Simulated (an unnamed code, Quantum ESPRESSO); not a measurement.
# Ag(111), 4 layers, one monolayer of S on fcc sites: capacitance across a vacuum gap, part 2 of 5

How does the Fermi level of Ag(111), 4 layers, one monolayer of S on fcc sites move as charge is added against a counter-electrode?

Quantum ESPRESSO 7.5; plane-wave DFT, PBE, GBRV ultrasoft pseudopotentials; geometry by the unnamed code with PAW datasets.

So far. Step 2 (Geometry from the unnamed code): The relaxation lowers the energy by 39 meV an atom. Held were the atoms numbered 1 and 2; the forces quoted are those on the free ones.

### 3. SCF with pw.x: charge -0.0217 e

ESM with bc3 puts vacuum below and a metal electrode at the cell's upper end, z = c/2, which holds the counter charge and sets the zero of potential. tot_charge counts missing electrons, so a negative value adds electrons. The energies and forces that the log prints for charged cells are not used here.

Level of this step: plane-wave DFT, PBE, GBRV ultrasoft pseudopotentials (Quantum ESPRESSO 7.5).

q0.in reads:

```
&control
  prefix = 'q0'
  outdir = './out'
  pseudo_dir = './pseudo'
  calculation = 'scf'
  tprnfor = .true.
/
&system
  ibrav = 0
  nat = 5
  ntyp = 2
  ecutwfc = 40
  ecutrho = 200
  occupations = 'smearing'
  smearing = 'mv'
  degauss = 0.02
  assume_isolated = 'esm'
  esm_bc = 'bc3'
  tot_charge = -0.0217
/
&electrons
  conv_thr = 1e-08
  mixing_beta = 0.4
  electron_maxstep = 120
  mixing_mode = 'local-TF'
/
ATOMIC_SPECIES
  Ag  107.8682  ag_pbe_v1.4.uspp.F.UPF
  S   32.0600  s_pbe_v1.4.uspp.F.UPF
CELL_PARAMETERS angstrom
  2.89206673507891 0.00000000002887 0.00000000000000
  1.44603336751446 2.50460326203269 0.00000000000000
  0.00000000000000 0.00000000000000 25.08408780300000
ATOMIC_POSITIONS crystal
  Ag  -0.000000000000 -0.000000000000 -0.103868580751
  Ag  0.333333333333 0.333333333333 -0.009730710551
  Ag  0.666666666667 0.666666666667 0.086340032465
  Ag  -0.000000000000 -0.000000000000 0.182256196770
  S   0.333333333333 0.333333333333 0.268889530785
K_POINTS automatic
  12 12 1 0 0 0
```

Launch:

```console
$ OMP_NUM_THREADS=1 mpirun -n 4 pw.x -nk 4 -in q0.in > q0.out
```

The log of the run:

```text
Program PWSCF v.7.5 starts
[citation notice left out]

     Parallel version (MPI & OpenMP), running on       4 processor cores
     Number of MPI processes:                 4
     Threads/MPI process:                     1

     MPI processes distributed on     1 nodes
[...]
Current dimensions of program PWSCF are:
     Max number of different atomic species (ntypx) = 10
     Max number of k-points (npk) =  40000
     Max angular momentum in pseudopotentials (lmaxx) =  4
     Message from routine setup:
     using ibrav=0 with symmetry is DISCOURAGED, use correct ibrav instead

     K-points division:     npool     =       4
     Subspace diagonalization in iterative solution of the eigenvalue problem:
     a serial algorithm will be used

     G-vector sticks info
     --------------------
     sticks:   dense  smooth     PW     G-vecs:    dense   smooth      PW
     Sum         421     313    109                58797    41495    7801

     Using Slab Decomposition

     bravais-lattice index     =            0
     lattice parameter (alat)  =       5.4652  a.u.
     unit-cell volume          =    1226.1459 (a.u.)^3
     number of atoms/cell      =            5
     number of atomic types    =            2
     number of electrons       =        82.02
     number of Kohn-Sham states=           49
     kinetic-energy cutoff     =      40.0000  Ry
     charge density cutoff     =     200.0000  Ry
     scf convergence threshold =      1.0E-08
     mixing beta               =       0.4000
     number of iterations used =            8  local-TF  mixing
     Exchange-correlation=  SLA  PW   PBX  PBC
                           (   1   4   3   4   0   0   0)

     Effective Screening Medium Method
     =================================
     Boundary Conditions: Vacuum-Slab-Metal
     total charge in unit cell        =  -0.0217
     grid points for fit at edges     =        4

     celldm(1)=   5.465214  celldm(2)=   0.000000  celldm(3)=   0.000000
     celldm(4)=   0.000000  celldm(5)=   0.000000  celldm(6)=   0.000000

     crystal axes: (cart. coord. in units of alat)
               a(1) = (   1.000000   0.000000   0.000000 )
               a(2) = (   0.500000   0.866025   0.000000 )
               a(3) = (   0.000000   0.000000   8.673413 )

     reciprocal axes: (cart. coord. in units 2 pi/alat)
               b(1) = (  1.000000 -0.577350  0.000000 )
               b(2) = ( -0.000000  1.154701  0.000000 )
               b(3) = (  0.000000  0.000000  0.115295 )

     PseudoPot. # 1 for Ag read from file:
     ./pseudo/ag_pbe_v1.4.uspp.F.UPF
     Pseudo is Ultrasoft + core correction, Zval = 19.0
     Generated by new atomic code, or converted to UPF format
     Using radial grid of  887 points,  6 beta functions with:
                l(1) =   0
                l(2) =   0
                l(3) =   1
                l(4) =   1
                l(5) =   2
                l(6) =   2
     Q(r) pseudized with  6 coefficients,  rinner =    1.300   1.300   1.300
                                                       1.300   1.300

     PseudoPot. # 2 for S  read from file:
     ./pseudo/s_pbe_v1.4.uspp.F.UPF
     Pseudo is Ultrasoft + core correction, Zval =  6.0
     Generated by new atomic code, or converted to UPF format
     Using radial grid of  907 points,  6 beta functions with:
                l(1) =   0
                l(2) =   0
                l(3) =   1
                l(4) =   1
                l(5) =   2
                l(6) =   2
     Q(r) pseudized with  8 coefficients,  rinner =    1.300   1.300   1.300
                                                       1.300   1.300

     atomic species   valence    mass     pseudopotential
     Ag               19.00   107.86820     Ag( 1.00)
     S                 6.00    32.06000     S ( 1.00)

      6 Sym. Ops. (no inversion) found

   Cartesian axes

     site n.     atom                  positions (alat units)
         1        Ag     tau(   1) = (  -0.0000000  -0.0000000  -0.9008950  )
         2        Ag     tau(   2) = (   0.5000000   0.2886751  -0.0843985  )
         3        Ag     tau(   3) = (   1.0000000   0.5773503   0.7488627  )
         4        Ag     tau(   4) = (   0.0000000   0.0000000   1.5807832  )
         5        S      tau(   5) = (   0.5000000   0.2886751   2.3321898  )

     number of k points=    19  Marzari-Vanderbilt smearing, width (Ry)=  0.0200
                       cart. coord. in units 2pi/alat
        k(    1) = (   0.0000000   0.0000000   0.0000000), wk =   0.0138889
        k(    2) = (  -0.0000000   0.0962250   0.0000000), wk =   0.0833333
        k(    3) = (  -0.0000000   0.1924501   0.0000000), wk =   0.0833333
        k(    4) = (  -0.0000000   0.2886751   0.0000000), wk =   0.0833333
        k(    5) = (  -0.0000000   0.3849002   0.0000000), wk =   0.0833333
        k(    6) = (  -0.0000000   0.4811252   0.0000000), wk =   0.0833333
        k(    7) = (   0.0000000  -0.5773503   0.0000000), wk =   0.0416667
        k(    8) = (   0.0833333   0.1443376   0.0000000), wk =   0.0833333
        k(    9) = (   0.0833333   0.2405626   0.0000000), wk =   0.1666667
        k(   10) = (   0.0833333   0.3367877   0.0000000), wk =   0.1666667
[...]
k(   19) = (   0.3333333  -0.5773503   0.0000000), wk =   0.0277778

     Dense  grid:    58797 G-vectors     FFT dimensions: (  25,  25, 216)

     Smooth grid:    41495 G-vectors     FFT dimensions: (  24,  24, 192)

     Initial potential from superposition of free atoms

     starting charge      79.9998, renormalised to      82.0217

     negative rho (up, down):  2.326E-03 0.000E+00
     Starting wfcs are   56 randomized atomic wfcs

     Self-consistent Calculation

     iteration #  1     ecut=    40.00 Ry     beta= 0.40
     Davidson diagonalization with overlap
     c_bands:  2 eigenvalues not converged
     c_bands:  2 eigenvalues not converged
     c_bands:  1 eigenvalues not converged
     ethr =  1.00E-02,  avg # of iterations = 10.2

     negative rho (up, down):  6.859E-02 0.000E+00

     total energy              =   -1198.85776792 Ry
     estimated scf accuracy    <     197.43897189 Ry

     iteration #  2     ecut=    40.00 Ry     beta= 0.40
[...]
negative rho (up, down):  4.123E-02 0.000E+00

[...]
estimated scf accuracy    <       0.01746696 Ry

     iteration # 11     ecut=    40.00 Ry     beta= 0.40
[...]
negative rho (up, down):  2.302E-05 0.000E+00

[...]
total energy              =   -1206.47658993 Ry
     estimated scf accuracy    <       0.02825530 Ry

     iteration # 12     ecut=    40.00 Ry     beta= 0.40
[...]
negative rho (up, down):  3.631E-03 0.000E+00

[...]
total energy              =   -1206.50556736 Ry
     estimated scf accuracy    <       0.05113791 Ry

     iteration # 13     ecut=    40.00 Ry     beta= 0.40
[...]
c_bands:  3 eigenvalues not converged
[...]
negative rho (up, down):  3.470E-03 0.000E+00

[...]
total energy              =   -1206.51143527 Ry
     estimated scf accuracy    <       0.02534655 Ry

     iteration # 14     ecut=    40.00 Ry     beta= 0.40
[...]
negative rho (up, down):  2.774E-03 0.000E+00

[...]
total energy              =   -1206.51322705 Ry
     estimated scf accuracy    <       0.02306286 Ry

[...]
iteration # 27     ecut=    40.00 Ry     beta= 0.40
[...]
negative rho (up, down):  2.014E-03 0.000E+00

[...]
total energy              =   -1206.49451420 Ry
     estimated scf accuracy    <       0.00000276 Ry

     iteration # 28     ecut=    40.00 Ry     beta= 0.40
[...]
negative rho (up, down):  1.987E-03 0.000E+00

[...]
total energy              =   -1206.49423516 Ry
     estimated scf accuracy    <       0.00000045 Ry

     iteration # 29     ecut=    40.00 Ry     beta= 0.40
[...]
negative rho (up, down):  1.978E-03 0.000E+00

[...]
total energy              =   -1206.49439727 Ry
     estimated scf accuracy    <       0.00000015 Ry

     iteration # 30     ecut=    40.00 Ry     beta= 0.40
[...]
negative rho (up, down):  1.974E-03 0.000E+00

[...]
total energy              =   -1206.49437456 Ry
     estimated scf accuracy    <       0.00000009 Ry

     iteration # 31     ecut=    40.00 Ry     beta= 0.40
[...]
negative rho (up, down):  1.976E-03 0.000E+00

[...]
total energy              =   -1206.49427261 Ry
     estimated scf accuracy    <       0.00000007 Ry

     iteration # 32     ecut=    40.00 Ry     beta= 0.40
[...]
negative rho (up, down):  1.977E-03 0.000E+00

[...]
total energy              =   -1206.49430984 Ry
     estimated scf accuracy    <       0.00000004 Ry

     iteration # 33     ecut=    40.00 Ry     beta= 0.40
[...]
negative rho (up, down):  1.979E-03 0.000E+00

[...]
total energy              =   -1206.49435571 Ry
     estimated scf accuracy    <       0.00000001 Ry

     iteration # 34     ecut=    40.00 Ry     beta= 0.40
[...]
negative rho (up, down):  1.979E-03 0.000E+00

[...]
End of self-consistent calculation

          k = 0.0000 0.0000 0.0000 (  5351 PWs)   bands (ev):

   -95.1110 -95.0576 -95.0505 -94.8894 -58.6101 -58.5528 -58.5237 -58.5237
   -58.4887 -58.4771 -58.4771 -58.4609 -58.4609 -58.3461 -58.3082 -58.3082
   -17.7133 -10.4730  -9.7937  -9.4066  -9.2336  -8.0026  -7.9150  -7.8391
    -7.8391  -7.7458  -7.7458  -7.7368  -7.7368  -7.5474  -7.5474  -7.3871
    -6.8602  -6.8602  -6.7833  -6.7833  -6.4667  -6.4667  -6.1832  -6.1832
    -5.8287  -3.4811  -0.8705  -0.8705  -0.2064   0.4571   0.7046   1.9628
     2.4307

          k =-0.0000 0.0962 0.0000 (  5321 PWs)   bands (ev):

   -95.1102 -95.0567 -95.0499 -94.8887 -58.6080 -58.5523 -58.5318 -58.5257
   -58.4914 -58.4825 -58.4792 -58.4684 -58.4627 -58.3454 -58.3162 -58.3102
   -17.5885 -10.2849  -9.6183  -9.2748  -9.0898  -8.0378  -7.9661  -7.8939
    -7.8033  -7.7459  -7.7277  -7.6685  -7.6407  -7.6212  -7.4857  -7.4587
    -6.9272  -6.9257  -6.8610  -6.7738  -6.6285  -6.4653  -6.3289  -6.1777
    -5.2830  -3.1408  -1.5754  -1.0336  -0.0418   0.6110   0.8673   2.1187
     2.5808

          k =-0.0000 0.1925 0.0000 (  5287 PWs)   bands (ev):

   -95.1081 -95.0544 -95.0481 -94.8866 -58.6025 -58.5590 -58.5458 -58.5315
   -58.5103 -58.4898 -58.4854 -58.4853 -58.4677 -58.3436 -58.3379 -58.3157
   -17.2222  -9.7756  -9.1802  -8.9705  -8.7495  -8.2362  -8.1048  -8.0325
    -7.8813  -7.7753  -7.6572  -7.5362  -7.5101  -7.4502  -7.3678  -7.3520
    -7.2381  -7.0122  -6.9893  -6.7699  -6.7262  -6.4684  -6.1658  -6.0011
    -4.5164  -3.1246  -2.3241  -1.4342   0.3819   1.0608   1.3660   2.5760
     3.0391

          k =-0.0000 0.2887 0.0000 (  5250 PWs)   bands (ev):

   -95.1052 -95.0511 -95.0458 -94.8838 -58.5964 -58.5872 -58.5488 -58.5394
   -58.5387 -58.5130 -58.4934 -58.4884 -58.4747 -58.3679 -58.3409 -58.3233
   -16.6436  -9.2355  -8.9417  -8.8241  -8.6190  -8.4627  -8.2438  -8.0298
    -7.9597  -7.7412  -7.6042  -7.4798  -7.3650  -7.1866  -7.1598  -7.0642
    -6.9671  -6.9517  -6.7596  -6.6397  -6.6281  -6.4653  -6.1527  -5.5276
    -4.7321  -3.6175  -1.9039  -1.3726   1.0808   1.8234   2.2086   3.2873
     3.8149

          k =-0.0000 0.3849 0.0000 (  5240 PWs)   bands (ev):

   -95.1023 -95.0477 -95.0436 -94.8810 -58.6190 -58.5919 -58.5718 -58.5555
   -58.5472 -58.5231 -58.5016 -58.4917 -58.4818 -58.3975 -58.3387 -58.3309
   -15.9234  -9.1560  -9.0759  -8.9626  -8.8707  -8.6735  -8.4992  -8.0169
    -7.8299  -7.7469  -7.5658  -7.3315  -7.2147  -7.1126  -6.7614  -6.6953
    -6.5291  -6.4413  -6.3658  -6.3640  -6.2855  -6.1204  -6.0889  -5.7138
    -4.4401  -2.6243  -2.3123  -0.3945   2.0012   2.8502   3.2837   3.6117
     3.8775

          k =-0.0000 0.4811 0.0000 (  5216 PWs)   bands (ev):

   -95.1001 -95.0450 -95.0421 -94.8789 -58.6411 -58.5977 -58.5929 -58.5628
   -58.5529 -58.5213 -58.5074 -58.4955 -58.4869 -58.4187 -58.3370 -58.3364
   -15.2315  -9.3849  -9.2263  -9.1462  -9.0731  -8.8651  -8.7744  -8.2350
    -8.0437  -7.9190  -7.6488  -7.2667  -7.1203  -6.9368  -6.6931  -6.3936
    -6.2803  -6.2058  -6.1656  -6.1125  -6.0452  -5.9300  -5.1174  -4.2586
    -3.2009  -2.5846  -1.5541   0.0554   1.4007   2.1513   2.5353   3.6962
     4.3484

[...]
the Fermi energy is    -3.1399 ev

!    total energy              =   -1206.49435563 Ry
     estimated scf accuracy    <          1.1E-09 Ry
     smearing contrib. (-TS)   =      -0.00178900 Ry
     internal energy E=F+TS    =   -1206.49256663 Ry

     The total energy is F=E-TS. E is the sum of the following terms:
     one-electron contribution = -116766.51839966 Ry
     hartree contribution      =   58366.25221886 Ry
     xc contribution           =    -124.26196146 Ry
     ewald contribution        =   57318.03557562 Ry

     convergence has been achieved in  34 iterations

     negative rho (up, down):  1.979E-03 0.000E+00

     Forces acting on atoms (cartesian axes, Ry/au):

     atom    1 type  1   force =     0.00000000    0.00000000   -0.00548274
     atom    2 type  1   force =     0.00000000    0.00000000    0.00485793
     atom    3 type  1   force =     0.00000000    0.00000000    0.00023338
     atom    4 type  1   force =     0.00000000    0.00000000   -0.00075332
     atom    5 type  2   force =     0.00000000    0.00000000    0.00139009

     Total force =     0.007498     Total SCF correction =     0.000276

[...]
=------------------------------------------------------------------------------=
   JOB DONE.
=------------------------------------------------------------------------------=
[...]
```

Read from the output:

```
Fermi energy                                                   : -3.140 eV
vacuum line at the lower end of the cell, over the Fermi level : 4.452 eV
slope of the potential above                                   : -0.5415 eV/Å
vacuum line at the upper end of the cell, over the Fermi level : 3.141 eV
```

Electrostatic potential energy of an electron; zero at the Fermi level. The potential energy, planar mean by z:

```tsv
z (Å)	potential energy, planar mean (eV)
-12.5	4.45
-12.0	4.45
-11.5	4.45
-11.0	4.45
-10.5	4.45
-10.0	4.45
-9.5	4.45
-9.0	4.45
-8.5	4.45
-8.0	4.45
-7.5	4.45
-7.0	4.45
-6.5	4.45
-6.0	4.44
-5.5	4.42
-5.0	4.35
-4.5	4.10
-4.0	3.19
-3.5	-0.258
-3.0	-13.2
-2.5	-21.5
-2.0	-6.37
-1.5	0.673
-1.0	-3.05
-0.5	-18.0
0.0	-18.6
0.5	-3.02
1.0	0.955
1.5	-4.75
2.0	-20.6
2.5	-15.3
3.0	-1.42
3.5	0.735
4.0	-7.45
4.5	-22.3
5.0	-12.2
5.5	-0.556
6.0	-1.57
6.5	-14.5
7.0	-13.8
7.5	-0.118
8.0	4.34
8.5	5.06
9.0	5.00
9.5	4.77
10.0	4.52
10.5	4.25
11.0	3.98
11.5	3.71
12.0	3.43
```

By routine:

```tsv
routine	calls
PWSCF	1
electrons	1
c_bands	34
cegterg	170
h_psi	1193
fftw	53726
vloc_psi	1193
sum_band	34
mix_rho	34
calbec	1383
ffts	4116
h_psi:calbec	1193
add_vuspsi	1193
s_psi	1193
```

The run needed 34 iterations to bring the estimated error under 1e-08 Ry.

Inside the slab this potential holds the local part of the pseudopotentials, which can be repulsive at the nuclei; only its value in the vacuum has a meaning of its own.

Gauss's law asks for a slope of 180.95 q/A = -0.542 eV/Å in the gap; the run gives -0.542.

### 4. Ground state: charge -0.0109 e

The charge is stepped; where the run before has converged, its density is the start.

q1.in, as its differences from the input of step 3:

```diff
@@ -1,3 +1,3 @@
 &control
-  prefix = 'q0'
+  prefix = 'q1'
   outdir = './out'
@@ -18,3 +18,3 @@
   esm_bc = 'bc3'
-  tot_charge = -0.0217
+  tot_charge = -0.0109
 /
@@ -25,2 +25,3 @@
   mixing_mode = 'local-TF'
+  startingpot = 'file'
 /
```

Launch:

```console
$ cp -r out/q0.save out/q1.save
$ OMP_NUM_THREADS=1 mpirun -n 4 pw.x -nk 4 -in q1.in > q1.out
```

The log of the run:

```text
[banner, memory and clock lines left out]
Program PWSCF v.7.5 starts
[...]
Message from routine setup:
[...]
number of electrons       =        82.01
     number of Kohn-Sham states=           49
     kinetic-energy cutoff     =      40.0000  Ry
     charge density cutoff     =     200.0000  Ry
[...]
number of k points=    19  Marzari-Vanderbilt smearing, width (Ry)=  0.0200
[...]
Dense  grid:    58797 G-vectors     FFT dimensions: (  25,  25, 216)
[...]
The initial density is read from file :
[...]
negative rho (up, down):  1.978E-03 0.000E+00
     Starting wfcs are   56 randomized atomic wfcs
[...]
negative rho (up, down):  2.247E-03 0.000E+00
[...]
estimated scf accuracy    <       0.95093845 Ry
[...]
negative rho (up, down):  2.804E-03 0.000E+00
[...]
estimated scf accuracy    <       0.31272274 Ry
[...]
negative rho (up, down):  2.207E-03 0.000E+00
[...]
estimated scf accuracy    <       0.01117294 Ry
[...]
negative rho (up, down):  1.801E-03 0.000E+00
[...]
estimated scf accuracy    <       0.00487664 Ry
[...]
negative rho (up, down):  1.160E-03 0.000E+00
[...]
estimated scf accuracy    <       0.00227574 Ry
[...]
negative rho (up, down):  9.499E-04 0.000E+00
[...]
estimated scf accuracy    <       0.01142327 Ry
[...]
negative rho (up, down):  7.361E-04 0.000E+00
[...]
estimated scf accuracy    <       0.00501409 Ry
[...]
negative rho (up, down):  8.626E-04 0.000E+00
[...]
estimated scf accuracy    <       0.00145151 Ry
[...]
negative rho (up, down):  1.030E-03 0.000E+00
[...]
estimated scf accuracy    <       0.00035831 Ry
[...]
negative rho (up, down):  1.164E-03 0.000E+00
[...]
estimated scf accuracy    <       0.00018935 Ry
[...]
negative rho (up, down):  1.545E-03 0.000E+00
[...]
estimated scf accuracy    <       0.00014517 Ry
[...]
negative rho (up, down):  1.751E-03 0.000E+00
[...]
estimated scf accuracy    <       0.00000918 Ry
[...]
negative rho (up, down):  1.905E-03 0.000E+00
[...]
estimated scf accuracy    <       0.00001251 Ry
[...]
negative rho (up, down):  1.967E-03 0.000E+00
[...]
estimated scf accuracy    <       0.00000202 Ry
[...]
negative rho (up, down):  1.988E-03 0.000E+00
[...]
estimated scf accuracy    <       0.00000109 Ry
[...]
negative rho (up, down):  1.996E-03 0.000E+00
[...]
estimated scf accuracy    <       0.00000011 Ry
[...]
negative rho (up, down):  1.989E-03 0.000E+00
[...]
estimated scf accuracy    <       0.00000038 Ry
[...]
negative rho (up, down):  2.008E-03 0.000E+00
[...]
estimated scf accuracy    <       0.00000008 Ry
[...]
negative rho (up, down):  2.008E-03 0.000E+00
[...]
estimated scf accuracy    <       0.00000001 Ry
[...]
negative rho (up, down):  2.008E-03 0.000E+00
[...]
estimated scf accuracy    <       0.00000003 Ry
[...]
negative rho (up, down):  2.001E-03 0.000E+00
[...]
estimated scf accuracy    <       0.00000003 Ry
[...]
negative rho (up, down):  2.002E-03 0.000E+00
[...]
the Fermi energy is    -4.3937 ev
!    total energy              =   -1206.49133051 Ry
     estimated scf accuracy    <          3.4E-09 Ry
     smearing contrib. (-TS)   =      -0.00172978 Ry
     internal energy E=F+TS    =   -1206.48960072 Ry
[...]
one-electron contribution = -116758.97493244 Ry
     hartree contribution      =   58358.70488822 Ry
     xc contribution           =    -124.25513212 Ry
     ewald contribution        =   57318.03557562 Ry
     convergence has been achieved in  22 iterations
     negative rho (up, down):  2.002E-03 0.000E+00
[...]
Total force =     0.007445     Total SCF correction =     0.000656
[...]
```

Numbers from this step:

| Item | Value |
| --- | --- |
| Fermi energy | -4.394 eV |
| vacuum line at the lower end of the cell, over the Fermi level | 4.451 eV |
| slope of the potential above | -0.2720 eV/Å |
| vacuum line at the upper end of the cell, over the Fermi level | 4.394 eV |

The electrode's potential over the Fermi level goes from 3.141 to 4.394 eV, the far face's from 4.452 to 4.451 eV.

(Continued in part 3 of 5.)

[Logs are printed without paths, hosts, clocks, repeated set-up lines and the standing remarks that a program may print on its own settings, such as how far it seeks lower states.]

[Hosts, paths, dates, database ids (printed as entryN), source tags and the programs' standing remarks are cut or masked in the printed files.]

[Maps of the electrostatic potential energy from the unnamed code leave out the sawtooth potential of an applied field or a dipole correction, so their vacuum need not be flat; planar profiles and work functions include it.]
